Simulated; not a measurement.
Crystal: MgSe.

```
Mg Se
1.0
     3.05410    0.00000    0.00000
     0.00000    3.11211    0.00000
     0.00000    0.00000    4.87711
Mg Se
1 1
Direct
  0.00000 0.00000 0.00000
  0.00000 0.50000 0.50000
```

The cell was built by a generator and needn't be a form met in nature.

Base run:

| Item | Value |
| --- | --- |
| Program | unnamed code |
| Functional | BLYP |
| Potentials or basis | built-in PAW |
| Cutoff | 420 eV (not typed: the program's choice for these potentials) |
| k mesh | 9 × 9 × 6 |
| Occupations | fermi-dirac, width 0.05 eV |
| Spin | no spin polarisation |

Its results: band gap on the k mesh none (metal or under the smearing width); pressure 2.7 GPa.

Task: The run is repeated on the same cell with these changes: functional from BLYP to PBE; occupations from fermi-dirac, width 0.05 eV to gaussian, width 0.012 eV. What comes out?

Result: Band gap on the k mesh none (metal or under the smearing width); pressure -0.2 GPa.

Caveats: the PAW data sets come from PBE, with cores solved anew for the run's functional, which leaves a small shift of forces and pressure (some runs).

Wall-clock times with 2 atoms in the input: PBE single point, 2.3 s; BLYP band structure, 5 s. They ran on 2 threads of Arm Neoverse V1. Each time covers all that its run computed. The hosts were shared, so the times are rough. The program was a development build.
